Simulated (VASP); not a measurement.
# BaTiO₃: convergence, band structure

BaTiO₃, P4mm (no. 99), 5 atoms in the cell. PBEsol, spin-orbit coupling; PAW potentials Ba_sv, Ti_sv, O (PBE set). VASP 6.6.1.

Wanted: band energies at the path's corners within 0.02 eV; smallest gap over path and mesh within 0.01 eV.

What the run is for: bands; Route: KPOINTS_OPT.

Caution: the series after EDIFF ran at its loose choice, so their scatter is partly unfinished convergence.

Band energies at the path's corners: the four highest filled and four next bands alone, counted from the valence top.

POSCAR:
```
BaTiO3
1.0
    3.9998000000      0.0000000000      0.0000000000
    0.0000000000      3.9998000000      0.0000000000
    0.0000000000      0.0000000000      4.0180000000
Ba Ti O
1 1 3
Direct
    0.0000000000      0.0000000000      0.0000000000
    0.5000000000      0.5000000000      0.4900000000
    0.0000000000      0.5000000000      0.5170000000
    0.5000000000      0.0000000000      0.5170000000
    0.5000000000      0.5000000000      0.0190000000
```

The series start from Plane-wave cutoff (eV): 460; k-point mesh: 5 × 5 × 5; Electronic threshold (eV): 1e-6; Precision mode (PREC): Accurate; Bands in all (NBANDS): 70; Aspherical gradient terms in the spheres (LASPH): yes; Highest l that the mixer handles (LMAXMIX): 4. Each series keeps the choices made before it, and each single choice may use up half of a tolerance.

## Plane-wave cutoff (eV)

| Plane-wave cutoff (eV) | Band energies at the path's corners, largest deviation (eV) | Smallest gap over path and mesh (eV) |
|---|---|---|
| 320 | 0.048 | 1.725 |
| 400 | 0.015 | 1.718 |
| 460 | 0.001 | 1.723 |
| 520 | 0.001 | 1.722 |
| 640 (reference) | 0.000 | 1.723 |

Chosen: 460, the loosest value from which every tighter one stays within half of the tolerance.

## k-point mesh

| k-point mesh | Band energies at the path's corners, largest deviation (eV) | Smallest gap over path and mesh (eV) |
|---|---|---|
| 2 × 2 × 2 | 0.281 | 1.455 |
| 3 × 3 × 3 | 0.052 | 1.675 |
| 4 × 4 × 4 | 0.009 | 1.716 |
| 5 × 5 × 5 | 0.001 | 1.723 |
| 6 × 6 × 6 | 0.000 | 1.724 |
| 7 × 7 × 7 (reference) | 0.000 | 1.725 |

Chosen: 5 × 5 × 5.

## Electronic threshold (eV)

| Electronic threshold (eV) | Band energies at the path's corners, largest deviation (eV) | Smallest gap over path and mesh (eV) |
|---|---|---|
| 0.001 | 0.001 | 1.724 |
| 0.0001 | 0.001 | 1.724 |
| 1e-5 | 0.003 | 1.720 |
| 1e-6 | 0.000 | 1.723 |
| 1e-7 (reference) | 0.000 | 1.723 |

Chosen: 0.001.

## Precision mode (PREC)

| Precision mode (PREC) | Band energies at the path's corners, largest deviation (eV) | Smallest gap over path and mesh (eV) |
|---|---|---|
| SingleN | 0.001 | 1.724 |
| Normal | 0.000 | 1.724 |
| Accurate (reference) | 0.000 | 1.724 |

Chosen: SingleN.

## Bands in all (NBANDS)

| Bands in all (NBANDS) | Band energies at the path's corners, largest deviation (eV) | Smallest gap over path and mesh (eV) |
|---|---|---|
| 44 | 0.060 | 1.723 |
| 46 | 0.007 | 1.719 |
| 48 | 0.002 | 1.725 |
| 52 | 0.004 | 1.721 |
| 70 | 0.002 | 1.724 |
| 90 (reference) | 0.000 | 1.724 |

Chosen: 46.

All of these runs have EDIFF = 0.001, as chosen above, so part of the differences may be unfinished self-consistency or another electronic state.

## Aspherical gradient terms in the spheres (LASPH)

| Aspherical gradient terms in the spheres (LASPH) | Band energies at the path's corners, largest deviation (eV) | Smallest gap over path and mesh (eV) | Time (s) |
|---|---|---|---|
| yes | 0.000 | 1.719 | 25 |
| no | 0.002 | 1.718 | 24 |

Chosen: yes; no other choice that stays within half of the tolerance saves 30 % of the time.

## Highest l that the mixer handles (LMAXMIX)

| Highest l that the mixer handles (LMAXMIX) | Band energies at the path's corners, largest deviation (eV) | Smallest gap over path and mesh (eV) | Time (s) |
|---|---|---|---|
| 4 | 0.000 | 1.719 | 25 |
| 2 | 0.002 | 1.717 | 25 |
| 6 | 0.000 | 1.719 | 26 |

Chosen: 4.

## All choices together

| Input | Band energies at the path's corners, largest deviation (eV) | Smallest gap over path and mesh (eV) | Time (s) |
|---|---|---|---|
| the program's defaults (naive) | 0.014 | 1.716 | 50 |
| chosen settings | 0.007 | 1.719 | 25 |
| reference settings throughout | 0.000 | 1.725 | 613 |

The tolerance is met.

## The input

INCAR:
```
SYSTEM = BaTiO3
GGA = PS ; LSORBIT = .TRUE.
MAGMOM = 0 0 0 0 0 0 0 0 0 0 0 0 0 0 0 ; LORBIT = 11
ISMEAR = 0 ; SIGMA = 0.03
LWAVE = .FALSE. ; LCHARG = .FALSE.
NBANDS = 46 ; PREC = SingleN
LASPH = .TRUE. ; LREAL = .FALSE.
ALGO = Normal ; EDIFF = 0.001
NELM = 200 ; GGA_COMPAT = .FALSE.
ENCUT = 460 ; EFERMI = MIDGAP
LMAXMIX = 4 ; KPAR = 4
```

KPOINTS:
```
Automatic mesh
0
Gamma
  5 5 5
  0 0 0
```

KPOINTS_OPT:
```
path GXMGZRAZ,XR,MA
5
line-mode
reciprocal
 0.0000000000  0.0000000000  0.0000000000  G
 0.0000000000  0.5000000000  0.0000000000  X

 0.0000000000  0.5000000000  0.0000000000  X
 0.5000000000  0.5000000000  0.0000000000  M

 0.5000000000  0.5000000000  0.0000000000  M
 0.0000000000  0.0000000000  0.0000000000  G

 0.0000000000  0.0000000000  0.0000000000  G
 0.0000000000  0.0000000000  0.5000000000  Z

 0.0000000000  0.0000000000  0.5000000000  Z
 0.0000000000  0.5000000000  0.5000000000  R

 0.0000000000  0.5000000000  0.5000000000  R
 0.5000000000  0.5000000000  0.5000000000  A

 0.5000000000  0.5000000000  0.5000000000  A
 0.0000000000  0.0000000000  0.5000000000  Z

 0.0000000000  0.5000000000  0.0000000000  X
 0.0000000000  0.5000000000  0.5000000000  R

 0.5000000000  0.5000000000  0.0000000000  M
 0.5000000000  0.5000000000  0.5000000000  A
```

Commands:
```
cat potpaw_PBE.64/Ba_sv/POTCAR potpaw_PBE.64/Ti_sv/POTCAR potpaw_PBE.64/O/POTCAR > POTCAR
mpirun -np 4 vasp_ncl > vasp.out
```

The naive input happens to agree within the tolerance here, in 50 s.

Limits: PBEsol gaps are mostly well below measured ones; 5 points a segment give these numbers, but are too few to draw the bands.

The chosen input took VASP 6.6.1 25 s on 4 cores (Intel Xeon 6975P-C (Granite Rapids)), a shared host.

## An input that fails: too few electronic steps

It ends without the result that was asked for.

Changes against the starting input:
```
- NELM = 200
+ NELM = 6
```
